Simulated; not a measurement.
AlB2As3, ordered on the zincblende lattice (I-4m2) with 6 atoms a cell at its r2SCAN geometry, run in a PAW code at 2 levels of theory. No spin polarisation and no zero-point or thermal motion; the cell was built from a prototype and may be hypothetical.

The r2SCAN input:
```yaml
crystal:
  lattice:
    - [-1.7791884128, 1.7791884128, 7.8354782223]
    - [1.7791884128, -1.7791884128, 7.8354782223]
    - [1.7791884128, 1.7791884128, -7.8354782223]
  atoms:
    - { symbol: B, position: [0.8244917007, 0.8244917007, 0.0] }
    - { symbol: As, position: [0.25, 0.75, 0.5] }
    - { symbol: B, position: [0.1755082993, 0.1755082993, 0.0] }
    - { symbol: As, position: [0.6013969157, 0.1013969157, 0.5] }
    - { symbol: Al, position: [0.5, 0.5, 0.0] }
    - { symbol: As, position: [0.8986030843, 0.3986030843, 0.5] }
kpoints:
  mp_grid: { grid: [10, 10, 10] }
  band_path:
    path:
      - [0.0, 0.0, 0.0]
      - [0.0, 0.0, 0.5]
      - [0.25, 0.25, 0.25]
      - [0.0, 0.5, 0.0]
      - [0.5, 0.5, -0.5]
      - [0.2628899988, 0.7371100012, -0.2628899988]
      - [-0.2628899988, 0.2628899988, 0.2628899988]
      - [-0.0257799975, 0.0257799975, 0.5]
      - [0.5, 0.5, -0.0257799975]
    npoints: 1
hamiltonian:
  xc: r2scan
scf:
  occupations: { method: fixed }
  n_extra_bands: 5
output:
  forces: true
  stress: true
  eigenvalues: true
  write_density: true
  write_potential: true
  elf: true
  volumetric_format: npy
```

Main results, then, where recorded, the levels near the gap in eV from the Fermi energy (columns number the bands from 0), one row a point of the path (Γ, X, P, N, M, S, S₀, R, G):
```
Crystal: 6 atoms, lattice volume = 99.213 Å³
Symmetry: 8 space group operations
Space group: I-4m2 (ITA 119)
```
```
Basis set: ecut = 500 eV, 2529 PW (Γ), FFT grids on a1−a2, a2, a1+a3
k-points: 102 of 1000 (time reversal used)
SCF converged after 7 iterations
Free energy (F): -15447.791002 eV
Fermi energy:    9.518717 eV
--- Forces (eV/Å), atoms counted from 1 ---
  atom   1  B       0.00000      0.00000      0.00101
  atom   2  As      0.00000      0.00000      0.00000
  atom   3  B       0.00000      0.00000    -0.00101
  atom   4  As      0.00000      0.00000      0.00083
  atom   5  Al      0.00000      0.00000      0.00000
  atom   6  As      0.00000      0.00000    -0.00083
--- Stress (GPa, compression-positive) ---
        0.007044       0.000000       0.000000
        0.000000       0.007044       0.000000
        0.000000       0.000000       0.000090
  P = ⅓ Tr σ = 0.0047 GPa (0.047 kbar)
```
```tsv
band_24	band_25	band_26	band_27	band_28	band_29
-0.577	0.000	0.000	0.944	1.086	2.296
-4.728	-4.005	-3.865	0.997	1.375	2.628
-4.578	-4.081	-3.987	1.409	1.776	1.864
-2.616	-2.102	-0.603	1.522	2.540	3.489
-2.469	-0.650	-0.650	0.897	1.200	2.003
-2.549	-2.541	-0.593	1.741	2.131	3.571
-2.549	-2.541	-0.593	1.741	2.131	3.571
-4.675	-4.036	-3.883	1.064	1.427	2.657
-4.675	-4.036	-3.883	1.064	1.427	2.657
```

r2SCAN gives an indirect gap of 0.90 eV, from Γ to Γ–M (0.80 of the way from Γ); the least direct gap is 0.94 eV at Γ.

PBE0. Against the first input these blocks differ (the band path and keys that only write files left aside):
```yaml
kpoints:
  mp_grid: { grid: [6, 6, 6] }
hamiltonian:
  xc: pbe0
```

```
Basis set: ecut = 420 eV, 1923 PW (Γ), FFT grids on a1+a3, a2+a3, a3
k-points: 30 of 216 (time reversal used)
hybrid outer 1: dexx = +2.374e-2 eV, tail = 1.88e-4 eV
hybrid outer 2: dexx = +4.256e-6 eV, tail = 8.83e-8 eV, Δε = 2.68e-3 eV, ΔF = 3.25e-3 eV/Å
hybrid outer 3: dexx = +5.395e-10 eV, tail = 2.76e-10 eV, Δε = 3.36e-5 eV, ΔF = 5.78e-5 eV/Å
hybrid SCF converged: 3 outer / 16 inner (+4 warm-up)
Free energy (F): -15422.293826 eV
Fermi energy:    8.936548 eV
--- Forces (eV/Å), atoms counted from 1 ---
  atom   1  B       0.00000      0.00000      0.00215
  atom   2  As      0.00000      0.00000      0.00000
  atom   3  B       0.00000      0.00000    -0.00215
  atom   4  As      0.00000      0.00000      0.11107
  atom   5  Al      0.00000      0.00000      0.00000
  atom   6  As      0.00000      0.00000    -0.11107
--- Stress (GPa, compression-positive) ---
       -0.709879       0.000000       0.000000
        0.000000      -0.709879       0.000000
        0.000000       0.000000      -0.773959
  P = ⅓ Tr σ = -0.7312 GPa (-7.312 kbar)
```
```tsv
band_24	band_25	band_26	band_27	band_28	band_29
-0.559	0.000	0.000	2.044	2.175	3.471
-4.975	-4.186	-4.079	2.002	2.420	3.707
-4.820	-4.267	-4.214	2.433	2.822	2.963
-2.716	-2.181	-0.650	2.649	3.764	4.674
-2.568	-0.675	-0.675	1.966	2.314	3.132
-2.659	-2.646	-0.640	2.884	3.296	4.778
-2.659	-2.646	-0.640	2.884	3.296	4.778
-4.922	-4.220	-4.100	2.072	2.475	3.736
-4.922	-4.220	-4.100	2.072	2.475	3.736
```

With PBE0 the valence top lies at Γ and the conduction bottom at M, 1.97 eV higher; the smallest vertical gap, at Γ, is 2.04 eV. The lowest empty level at X lies only 35 meV higher, so the place of the conduction bottom isn't settled. The mean pressure at these positions is -0.7 GPa, compression counted positive. The stress of a hybrid is loosely converged here.

The hybrids run on coarser meshes, which limits their stresses and small splittings of levels.

Totals of different functionals can't be compared.

The runs are scalar-relativistic, without spin-orbit coupling.

Wall time of the runs with 6 atoms in the input: PBE band structure, 3.4 s; r2SCAN single point, 10 s; PBE relaxation, 17 s; r2SCAN relaxation, 21 s; PBE0 single point, 1.9 min. They ran on 4 threads of AMD EPYC 9R45 (Zen 5). Launch command: `dft run input.yaml --threads 4 --pin off --max-ram 6451MiB --backend cpu --events-out ev --progress --plain --runs-dir out`. The times give a sense of scale, and aren't a controlled comparison. The hosts were shared with other jobs. The program was a development build.
